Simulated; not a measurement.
## CrN: single point with PBEsol+U

The system is CrN.

```
Cr N
1.0
     2.60648    0.00000    0.00000
     0.00000    2.60648    0.00000
     0.00000    0.00000    2.60648
Cr N
1 1
Direct
  0.00000 0.00000 0.00000
  0.50000 0.50000 0.50000
```

The cell comes from a database or a generator and needn't be the stable form of this composition.

```json
{
  "Program": "unnamed code",
  "Task": "single point",
  "Functional": "PBEsol",
  "Potentials or basis": "built-in PAW",
  "Cutoff": "420 eV (not typed: the program's choice for these potentials)",
  "k mesh": "7 × 7 × 7",
  "Occupations": "gaussian, width 0.05 eV",
  "Spin": "non-collinear spin, random start",
  "Starting moments": "[[-2.821, -0.104, 1.127], [0.0, 0.0, 0.0]] μB",
  "Hubbard terms": "Cr d U = 4 eV",
  "Hubbard projectors": "ortho-atomic (the default)",
  "Double counting": "fll (the default)"
}
```

The pressure is 15.0 GPa and the band gap on the k mesh is none (metal or under the smearing width). The net moment is 3.00 μB per cell and the absolute moment is 4.31 μB per cell.

Levels at points of the mesh, in eV from the Fermi level:
```
           k point  band 17  band 18  band 19  band 20  band 21  band 22
(0.00, 0.00, 0.00)    -0.82    -0.82    -0.29    -0.29    -0.29     1.08
```

Moments on the atoms (μB; x, y, z):
```
Cr  -2.99 -0.11  1.19
N    0.15  0.01 -0.06
```

It took 12 s on 2 threads of Arm Neoverse V1, on a shared host, peak memory 0.47 GiB.

Caveat: the magnetic or orbital state may not be the lowest; the pressure holds a Pulay correction of +0.5 GPa for the finite cutoff; a cell with one magnetic atom can't hold antiferromagnetic order, which such compounds often take; the PAW data sets come from PBE, with cores solved anew for the run's functional, which leaves a small shift of forces and pressure. The state reached can hang on the start; a lower one may exist.
